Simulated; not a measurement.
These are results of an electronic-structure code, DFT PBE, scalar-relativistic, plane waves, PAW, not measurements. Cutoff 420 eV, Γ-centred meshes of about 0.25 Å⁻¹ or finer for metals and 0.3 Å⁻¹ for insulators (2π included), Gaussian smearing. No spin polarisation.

Temperature and zero-point effects are left out.

Two relaxed structures of Sc2F3:

1.

```cif
data_structure
_symmetry_space_group_name_H-M 'P4_2/n:1'
_symmetry_Int_Tables_number 86
_cell_length_a 3.8112
_cell_length_b 3.8112
_cell_length_c 10.5653
_cell_angle_alpha 90.000
_cell_angle_beta 90.000
_cell_angle_gamma 90.000
_cell_volume 153.46
loop_
_atom_site_label
_atom_site_type_symbol
_atom_site_symmetry_multiplicity
_atom_site_Wyckoff_symbol
_atom_site_fract_x
_atom_site_fract_y
_atom_site_fract_z
_atom_site_occupancy
Sc1 Sc 4 e 0.50000 0.00000 0.10158 1
F1 F 4 d 0.75000 0.75000 0.75000 1
F2 F 2 a 0.00000 0.00000 0.00000 1
```

2.

```cif
data_structure
_symmetry_space_group_name_H-M 'C2/m'
_symmetry_Int_Tables_number 12
_cell_length_a 12.2318
_cell_length_b 3.2961
_cell_length_c 8.0829
_cell_angle_alpha 90.000
_cell_angle_beta 116.498
_cell_angle_gamma 90.000
_cell_volume 291.65
loop_
_atom_site_label
_atom_site_type_symbol
_atom_site_symmetry_multiplicity
_atom_site_Wyckoff_symbol
_atom_site_fract_x
_atom_site_fract_y
_atom_site_fract_z
_atom_site_occupancy
Sc1 Sc 4 i 0.14079 0.50000 0.30052 1
Sc2 Sc 4 i 0.90345 0.00000 0.06108 1
F1 F 4 i 0.16923 0.00000 0.50991 1
F2 F 4 i 0.95608 0.50000 0.25652 1
F3 F 4 i 0.27819 0.00000 0.89336 1
```

Question: Which would you expect to be lower, and how large is the difference?

Answer: Cell 2 is lower, by 288 meV/atom. Cell 1 has space group P4_2/n (No. 86), 15.3 Å³/atom and no gap on its mesh; cell 2 has space group C2/m (No. 12), 14.6 Å³/atom and a gap of 0.85 eV. Counting F atoms around Sc (those within 1.25 times the shortest such distance or 1.15 times the sum of covalent radii), cell 1 has Sc 4 and cell 2 has Sc 5. The denser one is the lower, and pressure would at first widen the difference. In cell 1, around Sc lie 4 F at 2.07–2.19 Å; F on a site of symmetry -1 is surrounded by 2 Sc at 2.07 Å; F on a site of symmetry -4 is surrounded by 4 Sc at 2.19 Å. In cell 2, Sc on its first site is surrounded by 5 F at 2.12–2.28 Å; Sc on its second site is surrounded by 4 F at 2.17–2.25 Å, 1 F at 2.41 Å and 1 Sc at 2.94 Å; F on its first site is surrounded by 1 Sc at 2.14 Å and 2 Sc at 2.28 Å; 2 more sites not described. Both come from trial cells of a structure search.

Kohn–Sham gaps at this level usually fall short of measured ones. A magnetic state wasn't ruled out in cells without spin, among them P4_2/n. With atoms moved at random, cell 2 came back. Cell 1 had no clear such test and can be a saddle point.

Wall-clock times with 10 atoms in the input, where recorded: PBE single point (2 runs), 29 s each; PBE cell relaxation (2 runs), 2 to 3.6 min each. They ran on one thread of Arm Neoverse V2. Launch command: `dft run input.yaml --threads 1 --pin off --max-ram 2560MiB --backend cpu --events-out ev --progress --plain --runs-dir out`. The times give a sense of scale, and aren't a controlled comparison. The hosts were shared, and the program was a development build.
